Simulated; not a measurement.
# What strain does to ZnSnP2 (ordering on wurtzite)

An ordered 4-atom cell of ZnSnP2 on the wurtzite lattice (P3m1), relaxed with r2SCAN. Space group P3m1 (No. 156), trigonal; a = 3.989 Å, c = 6.586 Å in the conventional setting, 22.69 Å³ an atom. Zn has 4 P at 2.36–2.49 Å; Sn has 4 P at 2.46–2.57 Å; P has 1 Zn at 2.49 Å and 3 Sn at 2.57 Å; P has 3 Zn at 2.36 Å and 1 Sn at 2.46 Å.

The axes x, y and z are those of this cell:
```yaml
crystal:
  lattice:
    - [3.98876, 0.00000, 0.00000]
    - [-1.99438, 3.45436, 0.00000]
    - [0.00000, 0.00000, 6.58603]
  atoms:
    - { symbol: Zn, position: [0.33333, 0.66667, 0.97443] }
    - { symbol: Sn, position: [0.66667, 0.33333, 0.52431] }
    - { symbol: P, position: [0.33333, 0.66667, 0.35279] }
    - { symbol: P, position: [0.66667, 0.33333, 0.89847] }
```

Unstrained: The HSE06 gap is direct at Γ: 0.404 eV. Meshes: HSE06 6×6×4. Strains are changes of length per length. After each strain the atoms were relaxed again with r2SCAN within the symmetry that the strain leaves, so tilts or polar shifts that break it weren't tested; points keep the names that they have in the unstrained zone. The calculation is spin-unpolarised, and the structure need not be a phase that has been made.

Changes of the least gap in eV (an overlap counts as a negative gap):

| strain | volume change (%) | space group | HSE06 |
| --- | --- | --- | --- |
| uniaxial +1.5 % along x | +1.5 | Cm | -0.132 |
| isotropic -2.0 % on every length | -5.9 | P3m1 | +0.249 |
| isotropic +1.0 % on every length | +3.0 | P3m1 | -0.118 |
| epitaxial +0.5 % in the xy plane, free normal strain -0.20 % | +0.8 | P3m1 | -0.054 |

Uniaxial +1.5 % along x, other directions held. HSE06: the gap goes from 0.404 to 0.272 eV (-0.132 eV); with HSE06 the top three valence levels at Γ, grouped 2+1 from the top over 748 meV, become 1+1+1 over 751 meV.

Isotropic -2.0 % on every length. HSE06: the gap goes from 0.404 to 0.653 eV (+0.249 eV). For HSE06, dE_g/d ln V = -4.1 eV over this step.

Isotropic +1.0 % on every length. HSE06: the gap goes from 0.404 to 0.286 eV (-0.118 eV); with HSE06 the top three valence levels at Γ, grouped 2+1 from the top over 748 meV, become 2+1 over 743 meV. For HSE06, dE_g/d ln V = -4.0 eV over this step.

Epitaxial +0.5 % in the xy plane, free normal strain -0.20 %. HSE06: the gap goes from 0.404 to 0.350 eV (-0.054 eV); with HSE06 the top three valence levels at Γ, grouped 2+1 from the top over 748 meV, become 2+1 over 707 meV.

Spin-orbit coupling is left out, which matters wherever the heavy atoms make up the band edges.

The meshes of the hybrids are coarse, so their gaps aren't converged to the digits shown.

The splittings at Γ are without spin-orbit coupling, which regroups them where it is of like size or larger.

Run times: 5 timed runs behind this (HSE06 single point; inputs of 4 atoms) took 3.4 to 6.5 min of wall time each (median 3.7 min), on 2 threads (processor not recorded). The program was a development build.
